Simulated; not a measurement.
Two free-standing sheets computed with an electronic-structure code: AgF (honeycomb monolayer, relaxed with r2SCAN, a = 3.869 Å); RuBr₂ (1T monolayer, relaxed with r2SCAN, a = 3.744 Å). These are one-electron levels of isolated sheets against the vacuum level; interface dipoles and quasiparticle corrections are left out. All cells are non-magnetic, without nuclear motion, and some may be hypothetical.

```json
{"level": "r2SCAN", "AgF valence top (eV)": "-5.33", "AgF conduction bottom (eV)": "-3.84", "RuBr2 valence top (eV)": "-5.10", "RuBr2 conduction bottom (eV)": "-3.57"}
{"level": "HSE06", "AgF valence top (eV)": "-6.20", "AgF conduction bottom (eV)": "-3.35", "RuBr2 valence top (eV)": "-5.94", "RuBr2 conduction bottom (eV)": "-3.14"}
{"level": "HSE06+SOC", "AgF valence top (eV)": "-6.04", "AgF conduction bottom (eV)": "-3.35", "RuBr2 valence top (eV)": "-5.92", "RuBr2 conduction bottom (eV)": "-3.14"}
{"level": "PBE0", "AgF valence top (eV)": "-6.60", "AgF conduction bottom (eV)": "-2.99", "RuBr2 valence top (eV)": "-6.35", "RuBr2 conduction bottom (eV)": "-2.78"}
```

Work out the band offsets of the pair with HSE06+SOC.
Valence offset: -5.92 − (-6.04) = 0.12 eV, with RuBr₂ on top. Conduction offset: |-3.35 − (-3.14)| = 0.21 eV, with AgF lower.

Which type of alignment is that, and where do carriers collect?
Type II: holes collect in RuBr₂ and electrons in AgF, across an interlayer gap of -3.35 − (-5.92) = 2.57 eV. All levels in the table give this type.

What is the lattice mismatch?
(3.744 − 3.869)/3.869 = -3.2 %, so a stack forms a moiré pattern or strains both layers.

Do the edges of AgF straddle the water redox levels at pH 0, −4.44 and −5.67 eV?
The conduction bottom, -3.35 eV, lies 1.09 eV above H⁺/H₂, and the valence top, -6.04 eV, 0.37 eV below O₂/H₂O: yes, before overpotentials and solvation.

Only the levels marked +SOC include spin-orbit coupling.

Where an edge lies off the special points, it is a point of the mesh or the k point where a search put PBE's edge or least direct gap, reused for the other functionals, whose own edges may lie a little apart.

The meshes of the hybrids are coarse, so their gaps aren't converged to the digits shown.

Run times: 14 timed runs behind this (inputs of 2 to 3 atoms) took 5.8 s to 1.8 min of wall time each (median 27 s), on 2 threads of AMD EPYC 7R13 (Zen 3), plus one NVIDIA H100 GPU for 10 of the runs. Among them: PBE band structure (2 runs), 5.8 to 6.4 s each on 2 threads; r2SCAN relaxation (2 runs), 11 to 30 s each on one NVIDIA H100 GPU, with 2 threads; HSE06 single point (2 runs), 26 to 29 s each on one NVIDIA H100 GPU, with 2 threads; PBE relaxation (2 runs), 17 s to 1.8 min each on one NVIDIA H100 GPU, with 2 threads. The times give a sense of scale, and aren't a controlled comparison. The hosts were shared, so the times are rough. The program was a development build.
